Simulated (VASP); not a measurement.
ZrH6, 7 atoms in the cell. Symmetry: Pm-3m, No. 221, cubic system. Conventional cell: a = 3.376 Å, b = 3.376 Å, c = 3.376 Å, α = 90.00°, β = 90.00°, γ = 90.00°. Around Zr (site symmetry m-3m) lie 24 H at 2.44 Å. Around H (site symmetry 4mm) lie 1 H at 1.03 Å. The cell was built by a generator and needn't be a form met in nature. The cell isn't the ideal one: species swapped into the CeB6 type (Pm-3m, No. 221).

```yaml
Program: VASP 6.6.1
Task: single point
Functional: PBE
Potentials_or_basis: VASP PAW PBE potentials, release 64 (Zr_sv, H)
Cutoff: 520 eV
k_mesh: 4 × 4 × 4
Occupations: gaussian, width 0.1 eV
Spin: no spin polarisation
Dipole_correction: no
Further_INCAR_settings: ALGO = Normal; EDIFF = 1e-07; NBANDS = 18
```

Potentials or basis: VASP PAW PBE potentials, release 64 (Zr_sv, H).

The run is started by

```sh
$ cat potpaw_PBE.64/Zr_sv/POTCAR potpaw_PBE.64/H/POTCAR > POTCAR
$ mpirun -np 1 vasp_std > vasp.out
```

Hardware: 1 thread of AMD EPYC 9R45 (Zen 5), with other jobs on the host.

Problem. Estimate the wall time of this run.

Solution. Wall time 6.5 s on 1 thread of AMD EPYC 9R45 (Zen 5), with other jobs on the host, peak memory 0.12 GiB. Counts: scf iterations 13, k points 10.
